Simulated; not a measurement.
Theory: DFT PBE, scalar-relativistic, plane waves, PAW. Several structures of Zn2CdO3 were relaxed, and the powder pattern of one of them was computed from 10° to 70° in 2θ (λ = 1.5406 Å; lines under 1 % are left out).

Cu Kα1 powder pattern (kinematic, no thermal factors).
```json
{"2θ (°)": "11.31", "relative intensity": "7"}
{"2θ (°)": "22.73", "relative intensity": "4"}
{"2θ (°)": "32.76", "relative intensity": "4"}
{"2θ (°)": "34.39", "relative intensity": "24"}
{"2θ (°)": "34.76", "relative intensity": "75"}
{"2θ (°)": "40.25", "relative intensity": "100"}
{"2θ (°)": "48.23", "relative intensity": "4"}
{"2θ (°)": "57.98", "relative intensity": "31"}
{"2θ (°)": "58.48", "relative intensity": "31"}
{"2θ (°)": "59.04", "relative intensity": "1"}
{"2θ (°)": "63.57", "relative intensity": "2"}
{"2θ (°)": "69.18", "relative intensity": "10"}
{"2θ (°)": "69.63", "relative intensity": "19"}
{"2θ (°)": "69.86", "relative intensity": "10"}
```

Question: Which structure gives it?
A.

```
Zn Cd O
1.0
     3.35849    0.00000    0.00000
    -1.67924    2.90854    0.00000
     0.00000    0.00000    8.41730
Zn Cd O
2 1 3
Direct
  0.66667 0.33333 0.34546
  0.33333 0.66667 0.65630
  0.00000 0.00000 0.00658
  0.00000 0.00000 0.27055
  0.66667 0.33333 0.58147
  0.33333 0.66667 0.88965
```

B.

```
Zn Cd O
1.0
    -1.60544    1.60544    6.65850
     1.60544   -1.60544    6.65850
     1.60544    1.60544   -6.65850
Zn Cd O
2 1 3
Cartesian
  0.0000 0.0000 8.9359
  0.0000 0.0000 4.3811
  0.0000 0.0000 0.0000
  0.0000 0.0000 6.6585
  0.0000 0.0000 10.9885
  0.0000 0.0000 2.3285
```

C.

```
Zn Cd O
1.0
     3.15400    0.00000    0.00000
    -1.57700    2.73145    0.00000
     0.00000    0.00000    7.81706
Zn Cd O
2 1 3
Cartesian
  0.0000 1.8210 2.6855
  1.5770 0.9105 5.1315
  0.0000 0.0000 0.0000
  0.0000 1.8210 6.3225
  1.5770 0.9105 1.4945
  0.0000 0.0000 3.9085
```

Answer: C. Its strongest line, at 2θ = 40.25°, has d = λ/(2 sin θ) = 2.239 Å and is the (1 0 2) reflection of the conventional P-3m1 cell with a = 3.154 Å, c = 7.817 Å. The others have their strongest lines at 32.5° (A); 34.4° (B).

The cells needn't be stable.
